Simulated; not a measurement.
Computed with DFT PBE, scalar-relativistic, plane waves, PAW. The final run on the 8-atom cell used 420 eV, a Γ-centred 6×6×2 mesh, 0.02 eV smearing and no spin polarisation.

Formation energies are uncorrected and refer to the elements' standard structures at the same level.

Question: Find a candidate tetragonal semiconductor with formula ZnCd₃Te₄, with a gap near 0.6 eV, a formation energy near −0.46 eV/atom and about 34 Å³ per atom, in a cell of 8 atoms. Its symmetry should be P-4m2 (No. 115).

Answer: ZnCd₃Te₄, space group P-4m2 (No. 115). Zn is surrounded by 4 Te at 2.72 Å; Cd on a site of symmetry 2mm is surrounded by 4 Te at 2.85–2.86 Å; around Cd on a site of symmetry -4m2 lie 4 Te at 2.85 Å; around Te on its first site lie 4 Cd at 2.85 Å; 1 more site not described.

```cif
data_structure
_symmetry_space_group_name_H-M 'P-4m2'
_symmetry_Int_Tables_number 115
_cell_length_a 4.5959
_cell_length_b 4.5959
_cell_length_c 13.0605
_cell_angle_alpha 90.000
_cell_angle_beta 90.000
_cell_angle_gamma 90.000
_cell_volume 275.87
loop_
_atom_site_label
_atom_site_type_symbol
_atom_site_symmetry_multiplicity
_atom_site_Wyckoff_symbol
_atom_site_fract_x
_atom_site_fract_y
_atom_site_fract_z
_atom_site_occupancy
Zn1 Zn 1 c 0.50000 0.50000 0.50000 1
Cd1 Cd 2 e 0.00000 0.00000 0.74105 1
Cd2 Cd 1 b 0.50000 0.50000 0.00000 1
Te1 Te 2 g 0.50000 0.00000 0.87051 1
Te2 Te 2 g 0.50000 0.00000 0.38901 1
```

| Quantity | Value |
| --- | --- |
| Volume per atom | 34.48 Å³ |
| Density | 5.50 g/cm³ |
| Formation energy | −0.456 eV/atom |
| Gap on the 6×6×2 mesh of the 8-atom cell | 0.64 eV |

The cell was found from a structure generator's guess, not taken from experiment. Other answers may fit too; this one was computed.

These runs have no spin–orbit coupling, which can matter for Te. Kohn–Sham gaps at this level usually fall short of measured ones. The missing spin–orbit coupling can work the other way here. The reference form of Te is held partly by dispersion forces, which this level lacks. Symmetry constrained the relaxation, so the result can be a saddle point.

Wall-clock times with 8 atoms in the input, where recorded: PBE single point, 28 s; PBE cell relaxation (2 runs), 3.2 to 5.2 min each. They ran on one thread of Intel Xeon at 2.5 GHz (Skylake/Cascade Lake). Launch command: `dft run input.yaml --threads 1 --pin off --max-ram 2560MiB --backend cpu --events-out ev --progress --plain --runs-dir out`. The times give a sense of scale, and aren't a controlled comparison. The hosts were shared with other jobs. The program was a development build.
